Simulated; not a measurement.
## Structures of ScTa: which is lowest?

Plane-wave DFT with scalar-relativistic PAW potentials, cutoff 420 eV, Γ-centred meshes chosen by cell and gap, Gaussian smearing with energies taken to zero width. Every cell was relaxed (cell and atoms) in a run of its own, within the symmetry of its start. Functional: PBE.

Relaxed structures (starts from databases or built by putting these elements on another compound's sites):
A. R-3m, 2 atoms in the computed cell, a = 3.044 Å, c = 15.228 Å; sites (symmetry × multiplicity) Sc -3m × 3, Ta -3m × 3; start: built
B. Pmma, 4 atoms in the computed cell, a = 4.919 Å, b = 2.980 Å, c = 5.608 Å; sites (symmetry × multiplicity) Sc mm2 × 2, Ta mm2 × 2; start: built

Question: Rank them by energy. Could pressure change the order?

Answer:
| structure | group | E − E(lowest) (meV/atom) | V (Å³/atom) | gap on mesh (eV) |
| --- | --- | --- | --- | --- |
| B | Pmma | 0.0 | 20.55 | 0.00 |
| A | R-3m | 58 | 20.36 | 0.00 |

B is lowest, 58 meV/atom under A. The two lowest differ in volume by under 3 %, too little for a first-order estimate of what pressure does to that pair (other pairs aren't weighed here); with rigid cells even 3 % in favour of the higher one would need about 15 GPa. Other structures may lie lower than all of these, and vibrations aren't counted.

Spin-orbit coupling is left out, which matters for the bands of heavy elements.

Run times: of two timed runs behind this (PBE cell relaxation; inputs of 2 to 4 atoms), the shorter needed 2 min of wall time and the longer 3.3 min, on one thread of Arm Neoverse V2. Launch command: `dft run input.yaml --threads 1 --pin off --max-ram 2560MiB --backend cpu --events-out ev --progress --plain --runs-dir out`. The hosts were shared, and the program was a development build.
